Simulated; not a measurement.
This SnPb2Se3 structure is the end of a relaxation. The cell was found from a structure generator's guess, not taken from experiment.

Method: DFT PBE, scalar-relativistic, plane waves, PAW. Cutoff 420 eV, Γ-centred mesh, Gaussian smearing, no spin polarisation.

```xyz
6
Lattice="-2.1804 6.5427 3.1046 2.1804 -6.5427 3.1046 2.1804 6.5427 -3.1046" Properties=species:S:1:pos:R:3 pbc="T T T"
Sn    2.1804    0.0000    2.9995
Pb    2.1804   -4.3430    3.0518
Pb    2.1804    4.3430    3.0518
Se    0.0000    2.1270    3.1400
Se    2.1804    4.4157    0.0354
Se    2.1804    0.0000    0.1425
```

The zero of energy is the elements' standard structures at the same level; no fitted shifts are applied. The references include grey tin.

(1) Find its symmetry and describe it.

(2) How far does it lie from the elements in energy?

(3) Is it a metal?

## Answers

(1) Imm2 (No. 44), with Sn and Pb ordered on rock salt sites. Conventional cell: a = 4.361 Å, b = 13.085 Å, c = 6.209 Å. Sn is surrounded by 1 Se at 2.86 Å, 4 Se at 3.05 Å and 1 Se at 3.35 Å; around Pb lie 6 Se at 3.02–3.19 Å; Se on a site of symmetry m has 4 Pb at 3.02–3.19 Å and 2 Sn at 3.05 Å; around Se on a site of symmetry mm2 lie 1 Sn at 2.86 Å, 4 Pb at 3.10 Å and 1 Sn at 3.35 Å.

(2) −0.519 eV/atom. Whether it is stable depends on the other phases of the system, which aren't compared here.

(3) No, the gap on the 6×6×10 mesh is 0.35 eV.

The last run used a 6×6×10 mesh (in the run's order of axes) for its 6-atom cell and Gaussian smearing of 0.01 eV. These runs have no spin–orbit coupling, which can matter for Pb. Kohn–Sham gaps at this level usually fall short of measured ones. The missing spin–orbit coupling can work the other way here. The reference form of Se is held partly by dispersion forces, which this level lacks. Small gaps are read on the mesh alone, and bands can cross between its points. This cell was reached by moving the atoms of another relaxed cell at random and relaxing again, last within the group found; it had no such test of its own.

Wall-clock times with 6 atoms in the input, where recorded: PBE single point, 11 s; PBE cell relaxation, 5.4 min. They ran on 4 threads of AMD EPYC 7R43 (Zen 3). Launch command: `dft run input.yaml --threads 4 --pin off --max-ram 8192MiB --backend cpu --events-out ev --progress --plain --runs-dir out`. Each time covers all that its run computed. The hosts were shared, and the program was a development build.
